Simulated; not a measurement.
Input, command and steps of a relaxation.

```yaml
crystal:
  lattice:
    - [0.0, 4.344110036, 4.344110036]
    - [4.344110036, 0.0, 4.344110036]
    - [4.344110036, 4.344110036, 0.0]
  atoms:
    - { symbol: W, position: [0.0, 0.0, 0.0] }
    - { symbol: I, position: [0.5, 0.5, 0.5] }
    - { symbol: I, position: [0.25, 0.25, 0.25] }
    - { symbol: I, position: [0.75, 0.75, 0.75] }
basis:
  ecutwfc: 420
kpoints:
  mp_grid: { grid: [4, 4, 4] }
hamiltonian:
  xc: pbe
scf:
  occupations: { method: gaussian, width: 0.1 }
  lower_state_search: "off"
output:
  forces: true
  stress: true
  eigenvalues: true
relax:
  adjacent_minimum: "off"
  f_tol: 0.04
  max_steps: 70
  cell: { stress_tol: 0.4 }
```

```bash
dft run input.yaml --threads 1 --pin off --max-ram 2560MiB --backend cpu --events-out ev --progress --plain --runs-dir out
```

These are results of DFT PBE, scalar-relativistic, plane waves, PAW, not measurements.

Of 6 frames 6 are shown, positions in Å and forces in eV/Å; the SCF threshold varies from step to step. Steps run on the plane waves of an earlier cell, with a Pulay correction in the pressure. The basis is chosen afresh for the last frame, the zero of the energies, and at times for earlier ones too; energy and pressure step there, also at an unchanged geometry.

```xyz
4
Lattice="0.0000 4.3441 4.3441 4.3441 0.0000 4.3441 4.3441 4.3441 0.0000" Properties=species:S:1:pos:R:3:forces:R:3 pbc="T T T" step=1 free_energy_over_end_meV_per_atom=588.00 pressure_GPa=-7.73
W     0.0000    0.0000    0.0000    0.0000    0.0000    0.0000
I     4.3441    4.3441    4.3441    0.0000    0.0000    0.0000
I     2.1721    2.1721    2.1721    0.0000    0.0000    0.0000
I     6.5162    6.5162    6.5162    0.0000    0.0000    0.0000
4
Lattice="0.0000 4.1323 4.1323 4.1323 0.0000 4.1323 4.1323 4.1323 0.0000" Properties=species:S:1:pos:R:3:forces:R:3 pbc="T T T" step=2 free_energy_over_end_meV_per_atom=307.24 pressure_GPa=-7.77
W     0.0000    0.0000    0.0000    0.0000    0.0000    0.0000
I     4.1323    4.1323    4.1323    0.0000    0.0000    0.0000
I     2.0662    2.0662    2.0662    0.0000    0.0000    0.0000
I     6.1985    6.1985    6.1985    0.0000    0.0000    0.0000
4
Lattice="0.0000 3.9206 3.9206 3.9206 0.0000 3.9206 3.9206 3.9206 0.0000" Properties=species:S:1:pos:R:3:forces:R:3 pbc="T T T" step=3 free_energy_over_end_meV_per_atom=82.03 pressure_GPa=-5.63
W     0.0000    0.0000    0.0000    0.0000    0.0000    0.0000
I     3.9206    3.9206    3.9206    0.0000    0.0000    0.0000
I     1.9603    1.9603    1.9603    0.0000    0.0000    0.0000
I     5.8808    5.8808    5.8808    0.0000    0.0000    0.0000
4
Lattice="0.0000 3.7088 3.7088 3.7088 0.0000 3.7088 3.7088 3.7088 0.0000" Properties=species:S:1:pos:R:3:forces:R:3 pbc="T T T" step=4 free_energy_over_end_meV_per_atom=0.93 pressure_GPa=1.25
W     0.0000    0.0000    0.0000    0.0000    0.0000    0.0000
I     3.7088    3.7088    3.7088    0.0000    0.0000    0.0000
I     1.8544    1.8544    1.8544    0.0000    0.0000    0.0000
I     5.5632    5.5632    5.5632    0.0000    0.0000    0.0000
4
Lattice="0.0000 3.7438 3.7438 3.7438 0.0000 3.7438 3.7438 3.7438 0.0000" Properties=species:S:1:pos:R:3:forces:R:3 pbc="T T T" step=5 free_energy_over_end_meV_per_atom=-0.93 pressure_GPa=-0.34
W     0.0000    0.0000    0.0000    0.0000    0.0000    0.0000
I     3.7438    3.7438    3.7438    0.0000    0.0000    0.0000
I     1.8719    1.8719    1.8719    0.0000    0.0000    0.0000
I     5.6157    5.6157    5.6157    0.0000    0.0000    0.0000
4
Lattice="0.0000 3.7438 3.7438 3.7438 0.0000 3.7438 3.7438 3.7438 0.0000" Properties=species:S:1:pos:R:3:forces:R:3 pbc="T T T" step=6 free_energy_over_end_meV_per_atom=0.00 pressure_GPa=-0.36
W     0.0000    0.0000    0.0000    0.0000    0.0000    0.0000
I     3.7438    3.7438    3.7438    0.0000    0.0000    0.0000
I     1.8719    1.8719    1.8719    0.0000    0.0000    0.0000
I     5.6157    5.6157    5.6157    0.0000    0.0000    0.0000
```

The start puts this composition into another compound's structure type, which needn't suit it. The cell shrinks from 41.0 to 26.2 Å³ an atom, so the end can be far from any stable crystal. At the end the space group is Fm-3m (tolerance 0.05 Å).

It took 17 s on 1 thread of Arm Neoverse V2 (shared host), peak memory 0.42 GiB.

The k mesh is coarse. Spin–orbit coupling is left out, which can shift energies with elements as heavy as these. Spin polarisation was left out, and a magnetic state may lie lower.